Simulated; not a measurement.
Polymorphs of Hf2SnTe2

Level of theory: DFT PBE, scalar-relativistic, plane waves, PAW. All cells share a 420 eV cutoff and Γ-centred k meshes spaced at most about 0.3 Å⁻¹ (about 0.25 or finer for metals, 2π included). No spin polarisation.

Formation energies are uncorrected and refer to the elements' standard structures at the same level. The references include grey tin.

These are static total energies at zero pressure. The comparison covers the computed candidates alone. For metals, differences of a few meV/atom aren't resolved. These runs have no spin–orbit coupling, which can matter for Hf and Te. The reference form of Te is held partly by dispersion forces, which this level lacks.

Invented guesses were relaxed alike, and ends that match in structure were merged. ΔE counts from the first row. Coordination counts Te atoms around Hf and Sn (those within 1.25 times the shortest such distance or 1.15 times the sum of covalent radii; a plus sign parts nearer from farther groups; the shortest distance is added where it is long for a bond; a slash parts the counts of unlike sites). The ends were matched against large subsets of the Crystallography Open Database and the Materials Project, so a missing match doesn't prove that a structure is unreported.

```csv
#,reached from,type and space group,atoms,Å³/atom,coordination,ΔE (meV/atom),gap on mesh (eV),in databases
1,PrNi2P2 type (I4/mmm),I4/mmm (No. 139),5,27.9,"Hf 4, Sn 10 from 3.7 Å",0,0.00,no match
2,random cell,R3m (No. 160),5,24.6,"Hf 1+3/8, Sn 4+3",241,0.00,no match
3,random cell,P6/mmm (No. 191),5,29.0,"Hf 2, Sn 12 from 4.2 Å",247,0.00,no match
```

The lowest: Space group I4/mmm (No. 139), tetragonal, a = 5.150 Å, c = 10.514 Å. Hf is surrounded by 4 Te at 2.80 Å, 4 Hf at 3.64 Å and 4 Sn at 3.68 Å; Sn is surrounded by 8 Hf at 3.68 Å and 10 Te at 3.73–3.95 Å; Te is surrounded by 4 Hf at 2.80 Å, 1 Te at 3.05 Å and 5 Sn at 3.73–3.95 Å. Its energy over the elements is −0.08 eV/atom. Whether it is stable depends on the other phases of the system, which aren't compared here. An observed structure of this formula, if there is one, may be missing.

```cif
data_structure
_symmetry_space_group_name_H-M 'I4/mmm'
_symmetry_Int_Tables_number 139
_cell_length_a 5.1498
_cell_length_b 5.1498
_cell_length_c 10.5142
_cell_angle_alpha 90.000
_cell_angle_beta 90.000
_cell_angle_gamma 90.000
_cell_volume 278.84
loop_
_atom_site_label
_atom_site_type_symbol
_atom_site_symmetry_multiplicity
_atom_site_Wyckoff_symbol
_atom_site_fract_x
_atom_site_fract_y
_atom_site_fract_z
_atom_site_occupancy
Hf1 Hf 4 d 0.00000 0.50000 0.25000 1
Sn1 Sn 2 a 0.00000 0.00000 0.00000 1
Te1 Te 4 e 0.00000 0.00000 0.35506 1
```

The second: Space group R3m (No. 160), trigonal, a = 5.278 Å, c = 15.284 Å. Hf on its first site is surrounded by 1 Te at 3.06 Å, 3 Hf at 3.15 Å, 3 Sn at 3.28 Å, 1 Te at 3.30 Å and 6 Te at 3.54–3.66 Å; around Hf on its second site lie 1 Te at 2.84 Å, 1 Sn at 3.08 Å, 3 Hf at 3.15 Å, 3 Te at 3.20 Å and 3 Sn at 3.65 Å; Sn has 4 Te at 3.00–3.16 Å, 1 Hf at 3.08 Å, 3 Hf at 3.28 Å, 3 Hf at 3.65 Å and 3 Te at 3.70 Å; Te on its first site is surrounded by 1 Hf at 2.84 Å, 1 Hf at 3.06 Å, 3 Sn at 3.16 Å, 3 Te at 3.30 Å and 6 Hf at 3.66–3.79 Å; 1 more site not described. Counting Te atoms around Hf and Sn, the first has Hf 4, Sn 10 from 3.7 Å and the second has Hf 1+3/8, Sn 4+3. Cells relaxed within their symmetry can be saddle points. Some candidate types were left out of the draw beforehand, so a known form may be missing.
